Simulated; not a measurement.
A crystal relaxed with r2SCAN has space group R3m:H (No. 160) and a = 3.930 Å, c = 19.260 Å.

| atom | site | x | y | z |
| --- | --- | --- | --- | --- |
| Xx | 3a | 0.0000 | 0.0000 | 0.0001 |
| As | 3a | 0.3333 | 0.6667 | 0.1665 |
| Ga | 3a | 0.3333 | 0.6667 | 0.0393 |
| Ga | 3a | 0.6667 | 0.3333 | 0.2108 |

The r2SCAN gap is direct at Γ: 1.46 eV. PBE gives a direct gap of 1.00 eV at Γ. Meshes: r2SCAN 8×8×8, PBE 8×8×8.

Question: Which element is Xx?
A. P
B. Bi
C. Sb
D. N

Answer: A. Xx is P: Ga₂AsP, ordered on the zincblende lattice (R3m) with 4 atoms a cell. Around P lie 4 Ga at 2.36–2.39 Å; around As lie 4 Ga at 2.42–2.45 Å; around Ga lie 3 P at 2.39 Å and 1 As at 2.45 Å; around Ga lie 1 P at 2.36 Å and 3 As at 2.42 Å.

No spin polarisation and no zero-point or thermal motion; the cell was built from a prototype and may be hypothetical.

Spin-orbit coupling is left out.

Wall-clock times with 4 atoms in the input: PBE band structure, 16 s; r2SCAN single point, 29 s; PBE relaxation, 73 s; r2SCAN relaxation, 85 s. They ran on 2 threads of Arm Neoverse V1. Each time covers all that its run computed. The hosts were shared, and the program was a development build.
